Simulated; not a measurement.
# Perovskite NaTaO3, cell of 5 atoms

Wanted: energy, pressure and frontier levels of the defect-free cell (PBEsol, HSE06 and r²SCAN).

All numbers are computed with an electronic-structure code (PAW, plane waves).

## Step 1: The system as built

5 atoms (1 Na, 1 Ta, 3 O); a = 3.945 Å, b = 3.945 Å, c = 3.945 Å, α = 90.00°, β = 90.00°, γ = 90.00°.

Plan of the steps: (2) PBEsol single point at a 6×6×6 mesh, on 7 threads of Arm Neoverse-V2; (3) HSE06 single point at a 6×6×6 mesh, on 7 threads of Arm Neoverse-V2; (4) r²SCAN single point at a 6×6×6 mesh, on 7 threads of Arm Neoverse-V2.

As a file:

```xyz
5
Lattice="3.9451 0.0000 0.0000 0.0000 3.9451 0.0000 0.0000 0.0000 3.9451" Properties=species:S:1:pos:R:3 pbc="T T T"
Na    0.0000    0.0000    0.0000
Ta    1.9726    1.9726    1.9726
O     1.9726    1.9726    0.0000
O     0.0000    1.9726    1.9726
O     1.9726    0.0000    1.9726
```

## Step 2: Single point with PBEsol

File in.yaml:

```yaml
crystal:
  lattice:
    - [3.945106, 0.000000, 0.000000]
    - [0.000000, 3.945106, 0.000000]
    - [0.000000, 0.000000, 3.945106]
  atoms:
    - { symbol: Na, position: [0.000000, 0.000000, 0.000000] }
    - { symbol: Ta, position: [0.500000, 0.500000, 0.500000] }
    - { symbol: O, position: [0.500000, 0.500000, 0.000000] }
    - { symbol: O, position: [0.000000, 0.500000, 0.500000] }
    - { symbol: O, position: [0.500000, 0.000000, 0.500000] }
kpoints:
  mp_grid: { grid: [6, 6, 6] }
  band_path: { path: [VBM, CBM], npoints: 2 }
hamiltonian:
  xc: pbesol
scf:
  occupations: { method: fermi_dirac, width: 0.01 }
output:
  forces: true
  eigenvalues: true
  stress: true
  populations: true
```

The run is started by

```sh
$ dft run in.yaml --threads 7 --pin off --max-ram 13300MiB --runs-dir r --events-out ev --progress --plain
```

The log of this run was not kept. Its report gave:

```tsv
item	value
plane waves	1213
k points	20
bands	25
electrons	40
SCF iterations	7
free energy (eV)	-12970.6369
E at zero smearing (eV)	-12970.6369
Fermi energy (eV)	8.702
largest force (eV/Å)	0.000 on atom 1
pressure (GPa)	0.03
```

It took 2 s on 7 threads of Arm Neoverse-V2, shared host; peak memory 0.52 GiB.

At a 6×6×6 mesh the filled levels end at 7.552 eV and the empty ones begin at 9.842 eV, a spacing of 2.29 eV.

Between the zone's band edges, which the band path joins, the gap is 2.289 eV.

## Step 3: Single point with HSE06

in.yaml, as its differences from that of step 2:

```diff
@@ -15,3 +15,3 @@
 hamiltonian:
-  xc: pbesol
+  xc: hse06
 scf:
@@ -21,3 +21,2 @@
   eigenvalues: true
-  stress: true
   populations: true
```

The run is started by

```sh
$ dft run in.yaml --threads 7 --pin off --max-ram 13300MiB --runs-dir r --events-out ev --progress --plain
```

From the report of the run (the log itself wasn't saved):

```tsv
item	value
plane waves	1213
k points	20
bands	25
electrons	40
SCF iterations	13
outer exchange loops	2
free energy (eV)	-13126.9086
E at zero smearing (eV)	-13126.9086
Fermi energy (eV)	8.485
largest force (eV/Å)	0.000 on atom 1
```

It took 6.5 min on 7 threads of Arm Neoverse-V2, shared host; peak memory 2.9 GiB.

At a 6×6×6 mesh the filled levels end at 6.600 eV and the empty ones begin at 10.361 eV, a spacing of 3.76 eV.

Between the zone's band edges, which the band path joins, the gap is 3.761 eV.

## Step 4: r²SCAN single point

in.yaml, as its differences from that of step 3:

```diff
@@ -15,3 +15,3 @@
 hamiltonian:
-  xc: hse06
+  xc: r2scan
 scf:
```

The run is started by

```sh
$ dft run in.yaml --threads 7 --pin off --max-ram 13300MiB --runs-dir r --events-out ev --progress --plain
```

Only the run's report was kept, not its log:

```tsv
item	value
plane waves	1551
k points	20
bands	25
electrons	40
SCF iterations	6
free energy (eV)	-13145.2544
E at zero smearing (eV)	-13145.2544
Fermi energy (eV)	8.689
largest force (eV/Å)	0.000 on atom 1
```

Wall time 2.1 s (7 threads of Arm Neoverse-V2, shared host); peak memory 0.65 GiB.

At a 6×6×6 mesh the filled levels end at 7.282 eV and the empty ones begin at 10.087 eV, a spacing of 2.80 eV.

Between the zone's band edges, which the band path joins, the gap is 2.805 eV.

## Step 5: Results

```
 level                     time  top filled to lowest empty (eV)  gap over the zone (eV)  energy (eV/atom)  pressure (GPa)
PBEsol      2 s (7 CPU threads)                             2.29                    2.29        -2594.1274            0.03
 HSE06  6.5 min (7 CPU threads)                             3.76                    3.76        -2625.3817               -
r²SCAN    2.1 s (7 CPU threads)                             2.80                    2.80        -2629.0509               -
```

**In words.** At the same k points, PBEsol gives a spacing 1.47 eV smaller and r²SCAN gives a spacing 0.96 eV smaller than the 3.76 eV of HSE06. The price of HSE06 is about 200 times the time of PBEsol here.
